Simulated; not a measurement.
## Sc started on a Si site next to a P vacancy in chalcopyrite ZnSiP2, 15 atoms, charge +2

A calculation with the program (PAW, plane waves); the settings stand in the input.

Input:

```yaml
crystal:
  lattice:
    - [5.352314, -0.000026, -0.000007]
    - [-0.000026, 5.352314, -0.000007]
    - [-0.000013, -0.000013, 10.445182]
  atoms:
    - { symbol: Zn, position: [0.999000, 0.993102, 0.998425] }
    - { symbol: Zn, position: [0.010682, 0.504131, 0.255217] }
    - { symbol: Zn, position: [0.506264, 0.991542, 0.751039] }
    - { symbol: Zn, position: [0.500477, 0.505501, 0.492358] }
    - { symbol: Si, position: [0.007684, 0.990381, 0.497486] }
    - { symbol: Si, position: [0.497757, 0.500618, 0.004121] }
    - { symbol: Si, position: [0.992160, 0.490963, 0.753285] }
    - { symbol: Sc, position: [0.484259, 0.003921, 0.249032] }
    - { symbol: P, position: [0.237423, 0.246471, 0.628593] }
    - { symbol: P, position: [0.738240, 0.745571, 0.129348] }
    - { symbol: P, position: [0.753435, 0.233479, 0.373576] }
    - { symbol: P, position: [0.261050, 0.778566, 0.375700] }
    - { symbol: P, position: [0.248502, 0.726724, 0.878455] }
    - { symbol: P, position: [0.761343, 0.761771, 0.627577] }
    - { symbol: P, position: [0.744559, 0.270480, 0.870587] }
kpoints:
  mp_grid: { grid: [2, 2, 2], shift: [0.5, 0.5, 0.5] }
basis: { ecutwfc: 800 }
hamiltonian:
  xc: pbesol
total_charge: 2
scf:
  occupations: { method: fermi_dirac, width: 0.01 }
  max_iter: 6
  convergence: { dr2_threshold: 1e-05 }
output:
  forces: true
  eigenvalues: true
  stress: true
```

Launch command:

```sh
dft run in.yaml --threads 7 --pin off --max-ram 13300MiB --runs-dir r --events-out ev --progress --plain
```

The end of the output:

```
PAW one-centre angular grid: Zn, 590 points (default); XC on 64 Gauss nodes
PAW one-centre angular grid: Si, 110 points (default); XC on 64 Gauss nodes
PAW one-centre angular grid: Sc, 590 points (default); XC on 64 Gauss nodes
PAW one-centre angular grid: P, 110 points (default); XC on 64 Gauss nodes
Initial density: superposition of atomic densities (neutral atoms scaled as one to the charged cell's electrons: chi_scale 0, normalization atom), corrected by the library's trained network
Initial wavefunctions: pseudopotential atomic-orbital guess
Functional: x = pbesol(κ = 0.804, μ = 0.12345679012345678), c = pbesol(β = 0.046)
SCF iter   1: F=—  HF=-22298.040384 eV  |F-HF|=—  |Δ(HF+E_count)|=         —  Δρ=6.25e-2  dr2=1.42e1  ethr=1.77e-3  ⟨swp⟩=8.0  Hψ=1389  notcnv=0  defer=17
preconditioner: auto → Resta (q_TF=auto, 2.288 Å⁻¹)  ε∞=5.8  [insulator: Δε(μ)=0.320 eV  Ē_g=9.642 eV  σ=0.010 eV  W_gap=1.00  n_scr=54 (ndim 8)  ℏωp=21.0 eV  f_vac=0.000  D(μ)=0.00/eV (n_scr^D=0)  ε∞_Penn≈5.8]
SCF iter   2: F=—  HF=-22294.640694 eV  |F-HF|=—  |Δ(HF+E_count)|=    3.40e0  Δρ=1.32e-2  dr2=1.54e0  ethr=1.77e-3  ⟨swp⟩=4.2  Hψ=640  notcnv=0  defer=35
SCF iter   3: F=—  HF=-22294.014084 eV  |F-HF|=—  |Δ(HF+E_count)|=   6.27e-1  Δρ=1.00e-2  dr2=6.45e-1  ethr=1.48e-3  ⟨swp⟩=3.2  Hψ=443  notcnv=0  defer=35
SCF iter   4: F=—  HF=-22293.919672 eV  |F-HF|=—  |Δ(HF+E_count)|=   9.44e-2  Δρ=5.47e-3  dr2=1.33e-1  ethr=6.20e-4  ⟨swp⟩=12.5  Hψ=2633  notcnv=0
SCF iter   5: F=—  HF=-22293.954463 eV  |F-HF|=—  |Δ(HF+E_count)|=   3.48e-2  Δρ=4.15e-3  dr2=1.26e-1  ethr=1.28e-4  ⟨swp⟩=10.2  Hψ=1987  notcnv=0
SCF iter   6: F=—  HF=-22293.940439 eV  |F-HF|=—  |Δ(HF+E_count)|=   1.40e-2  Δρ=2.09e-3  dr2=3.36e-2  ethr=1.21e-4  ⟨swp⟩=7.2  Hψ=1876  notcnv=0
Error: did not converge after 6 iterations: dr2 = 3.36e-2 (threshold 1.00e-5), under the density mixer `msr1`, which `scf.mixing.algorithm: auto` chose by the deck's other keys (type `scf.mixing.algorithm: msr1` to keep it); raise `scf.max_iter`, which need not help a stalled SCF, or adjust the mixing (`scf.mixing`) or, under a smearing, its width (`scf.occupations.width`, in either direction: ano
```

The calculation stopped without meeting its thresholds.

Timing: the PBEsol single point behind this (15 atoms in its input) lasted 5 s of wall time on 7 threads of Arm Neoverse V2. The host was shared with other jobs. The program was a development build.
